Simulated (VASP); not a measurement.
Here is a VASP 6.6.1 calculation.

File POSCAR:

```
BN
1.0
    2.5050000000      0.0000000000      0.0000000000
   -1.2525000000      2.1693936365      0.0000000000
    0.0000000000      0.0000000000     28.0000000000
B N
1 1
Direct
    0.3333333333      0.6666666667      0.5051071429
    0.6666666667      0.3333333333      0.4948928571
```

INCAR.step1

```
PREC = Accurate
ENCUT = 520
ISMEAR = 0
SIGMA = 0.02
LREAL = False
LASPH = True
NELM = 80
LDIPOL = True
IDIPOL = 3
DIPOL = 0.5 0.5 0.500
NBANDS = 11
GGA = PE
ALGO = Normal
EDIFF = 1E-4
LWAVE = True
LCHARG = False
```

Contents of INCAR.step2:

```
PREC = Accurate
ENCUT = 520
EDIFF = 1E-6
ISMEAR = 0
SIGMA = 0.02
LREAL = False
LASPH = True
NELM = 80
ALGO = Normal
ISIF = 2
LWAVE = False
LCHARG = True
LDIPOL = True
IDIPOL = 3
DIPOL = 0.5 0.5 0.500
METAGGA = R2SCAN
LMIXTAU = True
LELF = True
LVHAR = True
LVACPOTAV = True
NBANDS = 11
ISTART = 1
```

File KPOINTS:

```
Automatic mesh
0
Gamma
  12 12 1
```

Potentials or basis: VASP PAW PBE potentials, release 64 (B, N).

Run with:

```console
$ cat potpaw_PBE.64/B/POTCAR potpaw_PBE.64/N/POTCAR > POTCAR
$ cp INCAR.step1 INCAR
$ mpirun -np 1 vasp_std > vasp.out
$ cp INCAR.step2 INCAR
$ mpirun -np 1 vasp_std > vasp.out
```

**Question.** Predict the ionisation potential of the upper face.

**Answer.** 5.02 eV.

**Question.** What does it give for the band gap on the k mesh?

**Answer.** 4.10 eV, indirect (least direct gap 4.82 eV).

**Question.** Predict the largest force.

**Answer.** 4.413 eV/Å.

Forces in eV/Å, atoms in the order of the input:
```
B    0.000  0.000 -4.413
N    0.000  0.000  4.413
```

Caveat: the PAW data sets were made with another functional, which shifts forces and pressure a little. r2SCAN opens gaps a little over a GGA but as a rule still falls short of measured ones.

Run time: the r2SCAN single point behind this (2 atoms in its input) needed 4.7 min on one MPI rank of Intel Xeon Platinum 8175M (Skylake/Cascade Lake). The host was shared with other jobs.
